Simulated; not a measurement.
All numbers below come from an electronic-structure code, DFT PBE, scalar-relativistic, plane waves, PAW. All cells share a 420 eV cutoff and Γ-centred k meshes spaced about 0.3 Å⁻¹ or finer (0.25 for metals, 2π included). No spin polarisation.

Relaxed forms of Cd3N2:

Cell 1.

Space group C2/m (No. 12). a = 6.556 Å, b = 10.181 Å, c = 8.416 Å, α = 90.00°, β = 91.13°, γ = 90.00°
```json
{"atom": "Cd", "site": "8j", "symmetry": "1", "x": "0.2537", "y": "0.2476", "z": "0.3078"}
{"atom": "Cd", "site": "4i", "symmetry": "m", "x": "0.5037", "y": "0.0000", "z": "0.1855"}
{"atom": "N", "site": "4i", "symmetry": "m", "x": "0.0002", "y": "0.0000", "z": "0.4336"}
{"atom": "N", "site": "4i", "symmetry": "m", "x": "0.9998", "y": "0.0000", "z": "0.9340"}
```

Cell 2.

Space group P-6m2 (No. 187). a = 9.650 Å, b = 9.650 Å, c = 4.242 Å, α = 90.00°, β = 90.00°, γ = 120.00°
```csv
atom,site,symmetry,x,y,z
Cd,3j,mm2,0.4478,0.5522,0.0000
N,2i,3m.,0.6667,0.3333,0.3699
```

Task: Order them by Kohn–Sham gap, widest first, and say which is lowest in energy.

Result: Gaps on the mesh: 1.25 eV for cell 2, none for cell 1. Lowest in energy is cell 1; cell 2 lies 91 meV/atom higher. The widest gap doesn't belong to the lowest form. Counting N atoms around Cd (those within 1.25 times the shortest such distance or 1.15 times the sum of covalent radii; a plus sign parts nearer from farther groups; the shortest distance is added where it is long for a bond; a slash parts the counts of unlike sites): cell 1 (C2/m, 28.1 Å³/atom) has Cd 2+4 from 3.2 Å/2+4 from 3.4 Å and N–N pairs as short as in free N₂ molecules (shortest 1.11 Å); cell 2 (P-6m2, 68.4 Å³/atom) has Cd 2+2 from 4.0 Å and N–N pairs as short as in free N₂ molecules (shortest 1.10 Å).

Gaps are read on each cell's k mesh and can be smaller between its points; Kohn–Sham gaps at this level usually fall short of measured ones, and a small gap can close altogether. Even the lowest cell shown lies +0.29 eV/atom against the elements' standard structures at this level. Weakly bound directions are ill-defined at this level, which has no dispersion term (P-6m2), and this can change margins and order among such cells. With atoms moved at random, cell 1 came back. Cell 2 had no clear such test and can be a saddle point. Some candidate types were left out of the draw beforehand, so a known form may be missing.

Timing: of two of the runs behind this (PBE cell relaxation; inputs of 5 to 10 atoms), the shorter took 51 s of wall time and the longer 3.8 min, on 1 to 4 threads of Intel Xeon Platinum 8375C (Ice Lake). Launch command of the longer: `dft run input.yaml --threads 4 --pin off --max-ram 10240MiB --backend cpu --events-out ev --progress --plain --runs-dir out`. The hosts were shared with other jobs. The program was a development build.
